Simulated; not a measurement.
**Trial structures of TmH2: starts and ends**

Theory: DFT PBE, scalar-relativistic, plane waves, PAW, and for the lanthanide a 4f-in-core norm-conserving potential. All cells share a 690 eV cutoff and Γ-centred k meshes spaced at most about 0.3 Å⁻¹ (about 0.25 or finer for metals, 2π included). No spin polarisation in the final relaxations.

Each guess was relaxed in cell and atoms at zero pressure, within the symmetry of its start. Temperature and zero-point effects are left out. Coordination counts H atoms around Tm (those within 1.25 times the shortest such distance or 1.15 times the sum of covalent radii, 1.27 where that leaves under three; a plus sign parts nearer from farther groups).

```csv
guess,made from,start group,V start (Å³/atom),end group,V end (Å³/atom),coordination at the end,gap on mesh (eV),E over the lowest end (meV/atom)
1,GdSe2 type,P4/nmm,11.0,P4/nmm (Cu2Sb),10.5,Tm 5+4,0,200
2,WS2 type,P6_3/mmc,11.1,?,?,?,?,?
3,Sm2Tl type,P6_3/mmc,13.1,P6_3/mmc,10.4,Tm 3+6,0,309
4,DyH2 type,Fm-3m,11.2,Fm-3m (fluorite),10.9,Tm 8,0,0
5,SmCd2 type,P-3m1,12.9,P-3m1,12.2,Tm 6,0,422
6,TbB2 type,P6/mmm,11.6,P6/mmm (AlB2),10.0,Tm 12,0,605
```

Guess 2 as it starts:

```
CELL_PARAMETERS angstrom
2.69746 0.00000 0.00000
-1.34873 2.33607 0.00000
0.00000 0.00000 10.60324
ATOMIC_POSITIONS crystal
Tm 0.33333 0.66667 0.25000
Tm 0.66667 0.33333 0.75000
H 0.33333 0.66667 0.62500
H 0.66667 0.33333 0.12500
H 0.33333 0.66667 0.87500
H 0.66667 0.33333 0.37500
```

Question: Predict the end of this guess and its energy over the lowest end.

Answer: It ends in space group P6_3/mmc (No. 194), with a = 3.502 Å, c = 6.252 Å, 11.1 Å³/atom and no gap; its coordination is Tm 8. It lies 210 meV/atom over the lowest end, above guess 1 and below guess 3. Counting H atoms around Tm, this end and the lowest (guess 4) both have Tm 8.

```yaml
crystal:
  lattice:
    - [3.50205, 0.00000, 0.00000]
    - [-1.75103, 3.03287, 0.00000]
    - [0.00000, 0.00000, 6.25158]
  atoms:
    - { symbol: Tm, position: [0.33333, 0.66667, 0.25000] }
    - { symbol: Tm, position: [0.66667, 0.33333, 0.75000] }
    - { symbol: H, position: [0.33333, 0.66667, 0.59455] }
    - { symbol: H, position: [0.66667, 0.33333, 0.09455] }
    - { symbol: H, position: [0.33333, 0.66667, 0.90545] }
    - { symbol: H, position: [0.66667, 0.33333, 0.40545] }
```

Energies over the elements count from the elements' standard structures at the same level (H₂ as a molecule), with no fitted energy shifts.

Question: Is the lowest end bound against the elements?

Answer: Yes: its formation energy is −0.69 eV/atom. Whether it is stable depends on the other phases of the system, which aren't compared here.

The k mesh leaves some 4 meV/atom of noise in the energy of each metallic cell. With hydrogen, zero-point motion can shift formation energies by some tens of meV/atom. Cells relaxed within their symmetry can be saddle points. The part of the Crystallography Open Database at hand lists TmH2 in space group No. 225; sharing a group (Fm-3m) doesn't make a cell the listed structure. Some candidate types were left out of the draw beforehand, so a known form may be missing.

The lanthanide is trivalent by construction, without f bands, f moments or other valences. The reference runs of the other elements, and any phases without the lanthanide, used 420 eV, which shifts energies against them by under 10 meV/atom. The lanthanide's reference is the lowest of its hcp, dhcp and fcc cells.

Timing: 6 of the runs behind this (PBE cell relaxation; inputs of 3 to 6 atoms) took 45 s to 2.9 min of wall time each (median 76 s), on one thread of Arm Neoverse V1. Launch command: `dft run input.yaml --threads 1 --pin off --max-ram 2560MiB --backend cpu --events-out ev --progress --plain --runs-dir out`. The hosts were shared, so the times are rough. The program was a development build.
